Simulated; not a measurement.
**La3InN (antiperovskite): equation of state**

The task here is to estimate one member of a computed series from the others.

Computed with an electronic-structure code (DFT r²SCAN, scalar-relativistic, plane waves, PAW, unless a step's input says otherwise).

1 further run of the same task is left out (it didn't finish).

### The system as given

Symmetry: Pm-3m, No. 221, cubic system. Conventional cell: a = 5.140 Å, b = 5.140 Å, c = 5.140 Å, α = 90.00°, β = 90.00°, γ = 90.00°. La (site symmetry 4/mmm) has 2 N at 2.57 Å as nearest neighbours. Around In (site symmetry m-3m) lie 12 La at 3.63 Å. Around N (site symmetry m-3m) lie 6 La at 2.57 Å.

Structure file:

```
La In N
1.0
     5.14020    0.00000    0.00000
     0.00000    5.14020    0.00000
     0.00000    0.00000    5.14020
La In N
3 1 1
Cartesian
  0.0000 2.5701 2.5701
  2.5701 0.0000 2.5701
  2.5701 2.5701 0.0000
  0.0000 0.0000 0.0000
  2.5701 2.5701 2.5701
```

An earlier run at r²SCAN left this cell at 27.162 Å³/atom and 0.00 GPa (6×6×6 mesh).

Volume factors to run: 0.980, 1.020, 0.960, 1.040, 1.070.

The first run:

Contents of input.yaml:

```yaml
crystal:
  lattice:
    - [5.1056971807, 0.0, 0.0]
    - [0.0, 5.1056971807, 0.0]
    - [0.0, 0.0, 5.1056971807]
  atoms:
    - { symbol: La, position: [0.0, 0.5, 0.5] }
    - { symbol: La, position: [0.5, 0.0, 0.5] }
    - { symbol: La, position: [0.5, 0.5, 0.0] }
    - { symbol: In, position: [0.0, 0.0, 0.0] }
    - { symbol: "N", position: [0.5, 0.5, 0.5] }
basis:
  ecutwfc: 500
  ecutrho_ratio: 4
kpoints:
  mp_grid: { grid: [6, 6, 6] }
hamiltonian:
  xc: r2scan
scf:
  occupations: { method: gaussian, width: 0.05 }
output:
  forces: true
  stress: true
  eigenvalues: true
```

Started as:

```console
$ dft run input.yaml --threads 4 --pin off --max-ram 8192MiB --backend cpu --events-out ev --progress --plain --runs-dir out
```

Among the steps run: Scaling the volume by 0.980; Scaling the volume by 1.020; Volume × 0.960; Volume × 1.040; At 1.070 of the relaxed volume.

One table of the session follows, with a row left open; its other results are not shown here.

It belongs to the step «Energy and pressure against volume». 

| volume (Å³/atom) | energy (meV/atom) | pressure (GPa) |
| --- | --- | --- |
| 26.076 | 10.04 | 3.07 |
| 26.619 | ? | ? |
| 27.162 | 0.00 | 0.00 |
| 27.706 | 2.22 | -1.31 |
| 28.249 | 8.66 | -2.50 |
| 29.064 | 25.52 | -4.10 |

**Question.** Estimate the row for volume (Å³/atom) = 26.619.

Worked estimate for «energy (meV/atom)». A straight line through the neighbours (26.076, 10.04) and (27.162, 0.00) gives 10.04 + (0.00 − 10.04) × (26.619 − 26.076) / (27.162 − 26.076) = 5.02; a parabola fitted to 3 rows on both sides gives 2.61.

The run gave: energy (meV/atom): 2.43; pressure (GPa): 1.45. In «energy (meV/atom)» the line misses by +2.59 and the parabola by +0.18.

Timing: 6 of the runs behind this (r2SCAN single point; inputs of 5 atoms) took 4.5 to 23 s of wall time each (median 4.8 s), on 4 threads of Arm Neoverse V1. The hosts were shared, so the times are rough. The program was a development build.
